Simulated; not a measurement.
All numbers below come from DFT PBE, scalar-relativistic, plane waves, PAW. Settings: cutoff 420 eV, Γ-centred meshes spaced at most about 0.3 Å⁻¹, and about 0.25 Å⁻¹ or finer for metals (2π included), Gaussian smearing. No spin polarisation.

All energies are static (0 K, no zero-point motion).

Task: Order these relaxed structures of Zr4H by energy, lowest first, with the energy over the lowest of them.
1.

```
CELL_PARAMETERS angstrom
-2.95442 2.95442 2.95442
2.95442 -2.95442 2.95442
2.95442 2.95442 -2.95442
ATOMIC_POSITIONS crystal
Zr 0.38575 0.38575 0.38575
Zr 0.61425 0.00000 0.00000
Zr 0.00000 0.00000 0.61425
Zr 0.00000 0.61425 0.00000
H 0.00000 0.00000 0.00000
```

2.

```
CELL_PARAMETERS angstrom
-2.91536 2.91536 2.91536
2.91536 -2.91536 2.91536
2.91536 2.91536 -2.91536
ATOMIC_POSITIONS crystal
Zr 0.00000 0.00000 0.50000
Zr 0.00000 0.50000 0.00000
Zr 0.50000 0.00000 0.00000
Zr 0.50000 0.50000 0.50000
H 0.00000 0.00000 0.00000
```

Result: 1 (0 meV/atom), 2 (300 meV/atom). Forms: cell 1 I-43m; cell 2 Im-3m. Counting Zr atoms around H (those within 1.25 times the shortest such distance or 1.15 times the sum of covalent radii, 1.27 where that leaves under three): cell 1 has H 4; cell 2 has H 8. Both come from invented guesses. Shaken at random and relaxed again, cell 2 falls into a cell with space group Amm2 (No. 38), 0.71 eV/atom lower and the lowest form computed, so it is a saddle point or a shallow minimum. Even the lowest of the cells shown lies +0.31 eV/atom against the elements.

With hydrogen, zero-point motion can shift such differences by 10 meV/atom or more. Cells without such a test can be saddle points. Some candidate types were left out of the draw beforehand, so a known form may be missing.
